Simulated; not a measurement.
# CrI3 (ReO3 type): a single-point run

The task is a single-point run on CrI3 (ReO3 type). The structure is shown as the input types it.

Computed with an electronic-structure code (Kohn-Sham DFT, with the functional, basis and potentials that each input names, unless a step's input says otherwise).

1 further run of the same task is left out (it didn't finish). Runs told in other sessions of the task aren't counted.

**1. The starting structure**

It takes space group Pm-3m (No. 221, cubic). Conventional cell: a = 5.549 Å, b = 5.549 Å, c = 5.549 Å, α = 90.00°, β = 90.00°, γ = 90.00°. Around Cr (site symmetry m-3m) lie 6 I at 2.77 Å. I (site symmetry 4/mmm) has 2 Cr at 2.77 Å in its first shell of neighbours.

Coordinates:

```xyz
4
Lattice="5.5492 0.0000 0.0000 0.0000 5.5492 0.0000 0.0000 0.0000 5.5492" Properties=species:S:1:pos:R:3 pbc="T T T"
Cr    0.0000    0.0000    0.0000
I     2.7746    0.0000    0.0000
I     0.0000    0.0000    2.7746
I     0.0000    2.7746    0.0000
```

**2. The calculation**

Contents of input.yaml:

```yaml
crystal:
  lattice:
    - [5.5492397566, 0.0, 0.0]
    - [0.0, 5.5492397566, 0.0]
    - [0.0, 0.0, 5.5492397566]
  atoms:
    - { symbol: Cr, position: [0.0, 0.0, 0.0], spin: 3.0 }
    - { symbol: I, position: [0.5, 0.0, 0.0] }
    - { symbol: I, position: [0.0, 0.0, 0.5] }
    - { symbol: I, position: [0.0, 0.5, 0.0] }
basis:
  ecutwfc: 420
  ecutrho_ratio: 4
kpoints:
  mp_grid: { grid: [6, 6, 6] }
hamiltonian:
  xc: pbe
  hubbard: { sites: [{ species: Cr, l: d, u_eff: -5.0 }] }
scf:
  occupations: { method: gaussian, width: 0.05 }
  max_iter: 60
output:
  forces: true
  stress: true
magnetization:
  spin_polarized: true
```

Command:

```console
$ dft run input.yaml --threads 2 --pin off --max-ram 2662MiB --backend cpu --events-out ev --progress --plain --runs-dir out
```

**Question.** How will this run end, and is anything wrong with its input?

The program finished normally, with warnings (seeded moment not kept). Its log warns: «the starting moments were not kept: the SCF closed with an absolute magnetisation of 3.5e-6 μB, where they sum to 3 μB in size (1 site). That is at most 0.1 of that sum ...»

In the input, hamiltonian.hubbard.sites is [{species: Cr, l: d, u_eff: -5.0}]. The U is negative: it rewards fractional occupations of the shell, where a positive U penalises them, and shifts its filled levels up and its empty ones down.

Run again and compare: delete hamiltonian.hubbard.sites.

Cost: of two timed runs behind this (inputs of 4 atoms), the shorter took 14 s of wall time and the longer 19 s, on 2 threads of Arm Neoverse V2. For example: PBE single point, 14 s. The hosts were shared, and the program was a development build.
